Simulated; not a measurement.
Run record: Sr7GdO8

We look at Sr7GdO8: a cell of a measured crystal with one cation replaced (not relaxed), with 16 atoms per cell. One Sr of COD entry 7102430 is replaced by Gd, with no charge compensation. All atoms are displaced slightly at random.

Level of theory: DFT, PBE+U, PAW, plane waves, scalar-relativistic in a development build ahead of 0.2.0.

Input file:

```yaml
crystal:
  lattice:
    - [0.0, 5.1432, 5.1432]
    - [5.1432, 0.0, 5.1432]
    - [5.1432, 5.1432, 0.0]
  atoms:
    - { symbol: Sr, position: [0.00066097, 0.01515203, 0.99650976] }
    - { symbol: Sr, position: [0.99888386, 0.99427786, 0.49534715] }
    - { symbol: Gd, position: [0.00375443, 0.48868048, 0.99417894], spin: 7.0 }
    - { symbol: Sr, position: [0.9869061, 0.50512235, 0.50910521] }
    - { symbol: Sr, position: [0.48778603, 0.00942865, 0.00097213] }
    - { symbol: Sr, position: [0.49449787, 0.01481979, 0.49346079] }
    - { symbol: Sr, position: [0.51151108, 0.50618353, 0.98757643] }
    - { symbol: Sr, position: [0.50010415, 0.5049753, 0.50841655] }
    - { symbol: O, position: [0.24417847, 0.26747484, 0.2536998] }
    - { symbol: O, position: [0.24876059, 0.24830198, 0.75271922] }
    - { symbol: O, position: [0.23575978, 0.75494257, 0.25097701] }
    - { symbol: O, position: [0.25362791, 0.74535668, 0.7447741] }
    - { symbol: O, position: [0.7537997, 0.24775103, 0.24700908] }
    - { symbol: O, position: [0.76797556, 0.23475225, 0.74562278] }
    - { symbol: O, position: [0.75054468, 0.73944178, 0.26334522] }
    - { symbol: O, position: [0.75613899, 0.75632739, 0.74585161] }
magnetization:
  spin_polarized: true
hamiltonian:
  xc: pbe
  pseudopotentials: { kind: paw }
  hubbard: { sites: [{ species: Gd, l: f, u_eff: 4.6 }] }
basis:
  ecutwfc: 420
kpoints:
  mp_grid: { grid: [2, 2, 2] }
scf:
  occupations: { method: fermi_dirac, width: 0.01 }
  lower_state_search: "off"
output:
  forces: true
  stress: true
```

Command:
```sh
dft run input.yaml --threads 4 --pin off --max-ram 9216MiB --backend cpu --events-out ev --progress --plain --runs-dir out
```

Program output, abridged:

```
Sr: projections on atomic orbitals take those of the free atom [Ar 3d10] 4s2 4p6 5s2, of charge +0.00 (hamiltonian.pseudopotentials.projection_atoms); the dataset's partial waves leave at most 2.8e-6 of an orbital's norm unspanned inside its sphere
Gd: projections on atomic orbitals take those of the free atom [Kr 4d10] 4f7 5s2 5p6 5d1 6s2, of charge +0.00 (hamiltonian.pseudopotentials.projection_atoms); the dataset's partial waves leave at most 2.5e-4 of an orbital's norm unspanned inside its sphere
O: projections on atomic orbitals take those of the free atom [He] 2s2 2p4, of charge +0.00 (hamiltonian.pseudopotentials.projection_atoms); the dataset's partial waves leave at most 1.9e-8 of an orbital's norm unspanned inside its sphere
Pseudopotentials: kind: paw
Pseudopotential: Sr, paw, valence charge 10, recommended cutoff 420 eV (normal), Sr.paw
Pseudopotential: Gd, paw, valence charge 18, recommended cutoff 420 eV (normal), Gd.paw
Pseudopotential: O, paw, valence charge 6, recommended cutoff 420 eV (normal), O.paw
Functional definition: PBE
Crystal: 16 atoms, lattice volume = 272.101 Å³
Basis set: ecut = 420 eV, 5209 PW (Γ), exchange–correlation on 100×100×100 points (8 copies of the dense FFT grid, shifted against one another)
Bands: 88, of which v1, the nominal top of the filled ones, is band 68 counted from 1 (67 counted from 0)
Symmetry: 1 space group operations
Space group: P1 (ITA 1), of the structure as read, at distance tolerance 6.5e-5 Å
Magnetic group: BNS 1.1 (UNI 1), of the structure as read, at distance tolerance 6.5e-5 Å
k-points: 8
Non-local potential: Sr, projectors of the file, l = 0: 3, l = 1: 2, l = 2: 2
Non-local potential: Gd, projectors of the file, l = 0: 3, l = 1: 2, l = 2: 2, l = 3: 3
Non-local potential: O, projectors of the file, l = 0: 2, l = 1: 2, l = 2: 1
Initial density: superposition of atomic densities (chi_scale 0.1, normalization cell, long waves kept (reshape's long-wave potential 0.02 eV rms))
Starting moments: Σ|m| = 7 μB on 1 of 16 sites
Initial wavefunctions: pseudopotential atomic-orbital guess
Functional: x = pbe(κ = 0.804, μ = 0.2195149727645171), c = pbe(β = 0.06672455060314922)
SCF iter   1: F=—  HF=-38704.770207 eV  |F-HF|=—  |Δ(HF+E_count)|=         —  Δρ=1.02e-1 (↑1.02e-1 ↓7.97e-2)  dr2=2.39e1  dr2_m=1.51e1  M=6.750 μB ∫|m|=7.202 μB  β_m=1.00  ethr=3.10e-3  ⟨swp⟩=9.2  Hψ=7130  notcnv=0  defer=35
preconditioner: auto → Kerker (q_TF=auto, 2.430 Å⁻¹)  [metal: Δε(μ)=0.003 eV  Ē_g=13.905 eV  σ=0.010 eV  W_gap=0.07  n_scr=58 (ndim 8)  ℏωp=24.7 eV  f_vac=0.000  D(μ)=29.96/eV (n_scr^D=410)]
spin=Collinear: Kerker preconditioning applied to the charge; magnetization (m = ρ↑ − ρ↓) channel mixes plain (no charge-response kernel on spin).
SCF iter   2: F=—  HF=-38700.214101 eV  |F-HF|=—  |Δ(HF+E_count)|=    4.56e0  Δρ=4.19e-2 (↑2.62e-2 ↓4.19e-2)  dr2=4.66e0  dr2_m=2.03e0  M=7.250 μB ∫|m|=7.505 μB  β_m=1.00  ethr=3.10e-3  ⟨swp⟩=3.9  Hψ=3059  notcnv=0  defer=171
preconditioner: auto → Resta (q_TF=auto, 2.430 Å⁻¹)  ε∞=3.9  [insulator: Δε(μ)=0.023 eV  Ē_g=14.363 eV  σ=0.010 eV  W_gap=0.52  n_scr=58 (ndim 8)  ℏωp=24.7 eV  f_vac=0.000  D(μ)=4.85/eV (n_scr^D=26)  ε∞_Penn≈3.9]
spin=Collinear: Resta preconditioning applied to the charge; magnetization (m = ρ↑ − ρ↓) channel mixes plain (no charge-response kernel on spin).
SCF iter   3: F=—  HF=-38699.968684 eV  |F-HF|=—  |Δ(HF+E_count)|=   2.45e-1  Δρ=1.32e-2 (↑1.13e-2 ↓1.32e-2)  dr2=1.84e0  dr2_m=5.44e-2  M=6.750 μB ∫|m|=7.039 μB  β_m=0.30  ethr=3.10e-3  ⟨swp⟩=3.2  Hψ=2435  notcnv=0  defer=175
SCF iter   4: F=—  HF=-38702.039835 eV  |F-HF|=—  |Δ(HF+E_count)|=    2.07e0  Δρ=1.06e-2 (↑6.92e-3 ↓1.06e-2)  dr2=8.33e-1  dr2_m=3.54e-2  M=7.250 μB ∫|m|=7.467 μB  β_m=1.00  ethr=1.35e-3  ⟨swp⟩=2.8  Hψ=2914  notcnv=0  defer=182
SCF iter   5: F=—  HF=-38702.934229 eV  |F-HF|=—  |Δ(HF+E_count)|=   8.94e-1  Δρ=3.47e-3 (↑3.30e-3 ↓3.47e-3)  dr2=8.88e-2  dr2_m=2.47e-4  M=7.250 μB ∫|m|=7.487 μB  β_m=1.00  ethr=6.12e-4  ⟨swp⟩=3.2  Hψ=2572  notcnv=0  defer=182
SCF iter   6: F=—  HF=-38703.490414 eV  |F-HF|=—  |Δ(HF+E_count)|=   5.56e-1  Δρ=1.70e-3 (↑1.70e-3 ↓1.39e-3)  dr2=1.94e-2  dr2_m=2.29e-4  M=7.250 μB ∫|m|=7.490 μB  β_m=0.30  ethr=6.53e-5  ⟨swp⟩=3.6  Hψ=2862  notcnv=0  defer=172
Mixer restart at iter 6: flushing history
spin-set hold released at iteration 6 (site moments contracting): the magnetisation degrees of freedom join the quasi-Newton model from the next iteration; the mixer history was flushed
SCF iter   7: F=—  HF=-38703.757224 eV  |F-HF|=—  |Δ(HF+E_count)|=   2.67e-1  Δρ=1.19e-3 (↑1.19e-3 ↓9.20e-4)  dr2=8.51e-3  dr2_m=3.39e-4  M=7.250 μB ∫|m|=7.489 μB  β_m=0.65  ethr=1.42e-5  ⟨swp⟩=2.8  Hψ=2582  notcnv=0  defer=179
SCF iter   8: F=—  HF=-38704.025611 eV  |F-HF|=—  |Δ(HF+E_count)|=   2.68e-1  Δρ=7.78e-4 (↑7.78e-4 ↓2.51e-4)  dr2=1.45e-3  dr2_m=4.79e-4  M=7.250 μB ∫|m|=7.485 μB  β_m=0.57  ethr=6.25e-6  ⟨swp⟩=4.2  Hψ=2914  notcnv=0  defer=179
SCF iter   9: F=—  HF=-38704.024635 eV  |F-HF|=—  |Δ(HF+E_count)|=   9.76e-4  Δρ=2.21e-4 (↑2.10e-4 ↓2.21e-4)  dr2=1.37e-4  dr2_m=8.80e-5  M=7.250 μB ∫|m|=7.485 μB  β_m=0.71  ethr=1.07e-6  ⟨swp⟩=3.3  Hψ=2611  notcnv=0  defer=186
SCF iter  10: F=—  HF=-38704.024860 eV  |F-HF|=—  |Δ(HF+E_count)|=   2.25e-4  Δρ=9.68e-5 (↑9.68e-5 ↓9.05e-5)  dr2=4.99e-5  dr2_m=1.16e-5  M=7.250 μB ∫|m|=7.485 μB  β_m=0.85  ethr=1.00e-7  ⟨swp⟩=2.0  Hψ=2396  notcnv=0  defer=186
SCF iter  11: F=—  HF=-38704.024593 eV  |F-HF|=—  |Δ(HF+E_count)|=   2.67e-4  Δρ=8.76e-5 (↑8.76e-5 ↓8.54e-5)  dr2=6.72e-5  dr2_m=2.64e-7  M=7.250 μB ∫|m|=7.486 μB  β_m=0.67  ethr=3.67e-8  ⟨swp⟩=2.0  Hψ=2325  notcnv=0  defer=186
SCF iter  12: F=—  HF=-38704.024583 eV  |F-HF|=—  |Δ(HF+E_count)|=   9.49e-6  Δρ=1.29e-5 (↑1.29e-5 ↓1.16e-5)  dr2=1.77e-6  dr2_m=4.12e-8  M=7.250 μB ∫|m|=7.486 μB  β_m=0.83  ethr=3.67e-8  ⟨swp⟩=2.1  Hψ=2056  notcnv=0  defer=186
SCF iter  13: F=—  HF=-38704.024586 eV  |F-HF|=—  |Δ(HF+E_count)|=   2.62e-6  Δρ=5.08e-6 (↑4.90e-6 ↓5.08e-6)  dr2=2.30e-7  dr2_m=2.83e-9  M=7.250 μB ∫|m|=7.486 μB  β_m=0.75  ethr=1.30e-9  ⟨swp⟩=2.0  Hψ=2153  notcnv=0  defer=186
SCF iter  14: F=-38704.024586 eV  HF=-38704.024586 eV  |F-HF|=1.63e-8  |Δ(HF+E_count)|=   9.68e-9  Δρ=2.08e-6 (↑1.87e-6 ↓2.08e-6)  dr2=3.53e-8  dr2_m=1.21e-9  M=7.250 μB ∫|m|=7.486 μB  ethr=7.35e-11  ⟨swp⟩=4.2  Hψ=4033  notcnv=0
the last iteration of the SCF fills more bands at one k-point than at another: 71 at σ=↑ k=1 and 74 at σ=↑ k=0; 64 at σ=↓ k=1 and 67 at σ=↓ k=0 (a band counts as filled where it holds over half of its capacity, the bands of one level by their mean; [...]
SCF 1 converged in 14 iterations: F = -38704.024586 eV  dr2 = 3.53e-8
  greatest PAW one-centre occupation: 0.998 electrons in one spin orbital (limit 2), on the Gd atom at site 2 (counted from 0), in its partial waves of l = 0
SCF converged after 14 iterations
Magnetization: 7.2500 μB (71.6250 up, 64.3750 down)
Absolute magnetization: 7.4857 μB (∫|ρ↑−ρ↓|, with the PAW one-centre terms)
Spin contamination: 0.0174 ħ² per cell (⟨S²⟩ above its minimum at these occupations)
Per-site moments (μB) at R_I (Å): [(0.0005, 1.0212), (0.0036, 1.0203), (6.9812, 1.0223), (0.0034, 1.0231), (0.0047, 1.0339), (0.0049, 1.0401), (0.0045, 1.0498), (-0.0001, 1.0117), (-0.0178, 1.0401), (-0.0169, 1.0212), (6.8423e-6, 1.0263), (-0.0149, 1.0117), (-0.0165, 1.0254), (4.5374e-5, 1.0284), (-0.0138, 1.0231), (-0.0157, 1.0203)]
Free energy (F): -38704.024586 eV
Harris-Foulkes:  -38704.024586 eV  (|F-HF|=1.63e-8)
Internal energy: -38704.023819 eV  (E = F + TS)
E sigma→0 (E₀):  -38704.024202 eV
Entropy (-TS):   -0.000767 eV (-0.048 meV/atom)
Fermi energy:    11.747991 eV
--- Per-component energies (eV) ---
  E_band       = -431.917966
  E_kinetic    = 3539.765935
  E_local      = -8581.477464  (includes V_loc(G=0)·N_el)
  E_nonlocal   = 2083.358014
  E_hartree    = 2686.265235
  E_xc         = -2054.060461
  E_vxc        = -2163.195090  (∫ρ·V_xc dr)
  E_hubbard    = 0.090318  (on-site DFT+U / exact-exchange correction)
  E_vhub       = -15.999467  (the Hubbard potential's part of the band-sum identity)
  E_paw        = -26571.165337  (= ΣΔE_a)
  E_vpaw       = -666.916181  (= ΣTr[D̂ρ^β])
  E_aug_tail   = 0.019236  (compensation charges beyond the density's cutoff)
  E_ewald      = -9806.819293
  E_smearing   = -0.000767  (= −TS)
  E_closure    = -0.000000  (closes the sum)
  Σ components = -38704.024586   (vs F -38704.024586, Δ=0.00e0)
--- Forces (eV/Å), atoms counted from 1 ---
  atom   1  Sr    -0.94903415     0.08650881    -1.13471910
  atom   2  Sr     0.46967454     0.37841641     0.30384516
  atom   3  Gd     1.20259740     0.34249344     0.61629831
  atom   4  Sr    -0.81162656    -0.22974891     0.53530803
  atom   5  Sr    -0.31750141     0.86488667     0.17454231
  atom   6  Sr    -0.23102597     0.06461693    -0.18735840
  atom   7  Sr     0.60578623    -0.20483735    -0.66733832
  atom   8  Sr    -0.57961967    -0.34797382     0.06648336
  atom   9  O     -0.75255880    -0.89589564    -0.17027908
  atom  10  O      1.10489523    -0.00632322     0.21556191
  atom  11  O     -0.21365047     0.34399258     0.46277782
  atom  12  O      0.15464249     0.09596196    -0.70666041
  atom  13  O      0.16175436    -0.22281686     1.04234857
  atom  14  O      0.65674262    -0.41433083    -0.20099491
  atom  15  O     -0.61076123    -0.58798090     0.14576270
  atom  16  O      0.10967509     0.73301424    -0.49557399
  max |Σ_I F_I| component: 1.65e-5 eV/Å
--- Stress (GPa, compression-positive) ---
        0.592978      -0.015884       0.068322
       -0.015884       0.428920       0.025714
        0.068322       0.025714       0.443022
  P = ⅓ Tr σ = 0.4883 GPa (4.883 kbar)
```

Among 10 converged runs of this cell from various starts and settings, this end is the lowest found.

A static U favours moments and orbital order; the result depends on U and need not be the measured state. With one magnetic atom in the cell its copies can only be parallel; orders in a larger cell may lie lower.

The run took 9.5 s on 4 threads of Arm Neoverse V1, with other jobs on the host, peak memory 1.1 GiB.
